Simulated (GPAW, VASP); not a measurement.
Given: the input of a run of GPAW 26.7.0 (ASE script) on CuS. Measurements of this composition are mostly on another form, of space group No. 194.

run.py

```python
from ase import Atoms
from ase.dft.bandgap import bandgap
from ase.io import write
from ase.units import GPa
from gpaw import GPAW, PW

atoms = Atoms(['Cu', 'S'],
              cell=[[3.4355487211, 0.0, 0.0],
                    [-1.7177743606, 2.9752724684, 0.0],
                    [0.0, 0.0, 3.35292534]],
              scaled_positions=[[0.0, 0.0, 0.0],
                                [0.6666666667, 0.3333333333, 0.5]],
              pbc=True)
atoms.set_initial_magnetic_moments([0.6, 0.0])

calc = GPAW(mode=PW(600),
            xc='MGGA_X_R2SCAN+MGGA_C_R2SCAN',
            kpts={'size': (6, 6, 6), 'gamma': True},
            occupations={'name': 'methfessel-paxton', 'order': 0, 'width': 0.05},
            setups={'Cu': ':d,7.0'},
            nbands=19,
            convergence={'density': 1e-05, 'energy': 1e-05},
            maxiter=150,
            txt='gpaw.txt')
atoms.calc = calc
energy = atoms.get_potential_energy()
forces = atoms.get_forces()
stress = atoms.get_stress()
calc.write('gs.gpw')
write('result.traj', atoms)
print(f'Energy: {energy:.6f} eV')
print('Forces (eV/A):')
print(forces.round(4))
print('Stress (GPa):', (stress / GPa).round(3))
print('Moments:', calc.get_magnetic_moments().round(3))
print('Fermi level:', round(calc.get_fermi_level(), 4), 'eV')
print(f'Gap: {bandgap(calc)[0]:.4f} eV, direct: {bandgap(calc, direct=True)[0]:.4f} eV')
```

Potentials or basis: GPAW PAW data sets (gpaw-data 1.2.1), pw.

The run is started by

```sh
$ OMP_NUM_THREADS=1 python run.py
```

Question: Set up the same calculation for VASP 6.6.1. Potentials or basis there: PBE PAW files Cu, S, 520 eV.

Answer: As run (cutoffs and basis follow the program's own potentials, and thresholds, step limits or extra output files can differ):

File INCAR:

```
SYSTEM = CuS
ALGO     = Normal         ! electronic algorithm
EDIFF    = 1E-6           ! SCF threshold, eV
ENCUT    = 520            ! plane-wave cutoff, eV
ISIF     = 2              ! what is computed and relaxed
ISMEAR   = 0              ! smearing method
ISPIN    = 2              ! spin polarisation
LASPH    = .True.         ! aspherical terms in the spheres
LCHARG   = .False.        ! write CHGCAR
LDAU     = .True.         ! DFT+U
LDAUJ    = 0 0          
LDAUL    = 2 -1           ! shell
LDAUPRINT= 1            
LDAUTYPE = 2            
LDAUU    = 7 0            ! U, eV
LMAXMIX  = 4              ! l up to which the mixer works
LMIXTAU  = .True.       
LORBIT   = 11             ! projections on sites
LREAL    = .False.        ! projectors in reciprocal space
LWAVE    = .False.        ! write WAVECAR
MAGMOM   = 0.6 0          ! initial moments
METAGGA  = R2SCAN         ! meta-GGA
NELM     = 100            ! most SCF steps
PREC     = Accurate       ! precision mode
SIGMA    = 0.05           ! smearing width, eV
```

KPOINTS

```
k-points
0
Gamma
  6 6 6
  0 0 0
```

The input POSCAR:

```
CuS
1.0
    3.4355487200      0.0000000000      0.0000000000
   -1.7177743600      2.9752724700      0.0000000000
    0.0000000000      0.0000000000      3.3529253400
Cu S
1 1
Direct
    0.0000000000      0.0000000000      0.0000000000
    0.6666666667      0.3333333333      0.5000000000
```

Potentials or basis: VASP PAW PBE potentials, release 64 (Cu, S).

Launch:

```sh
$ cat potpaw_PBE.64/Cu/POTCAR potpaw_PBE.64/S/POTCAR > POTCAR
$ mpirun -np 1 vasp_std > vasp.out
```

Both were run:

|  | GPAW | VASP |
| --- | --- | --- |
| Pressure | -8.8 GPa | -10.0 GPa |
| Net moment | 0.27 μB per cell | 0.27 μB per cell |

GPAW's potentials were made for PBE. VASP's potentials were made for PBE.

The magnetic state is the one that the start led to; the real crystal's order can differ.

How U acts hangs on each program's projectors.

Pressure is positive in compression.

Wall times: r2SCAN+U single point in GPAW, 76 s on one thread of Arm Neoverse V2. Each time covers all that its run computed. The hosts were shared, so the times are rough.
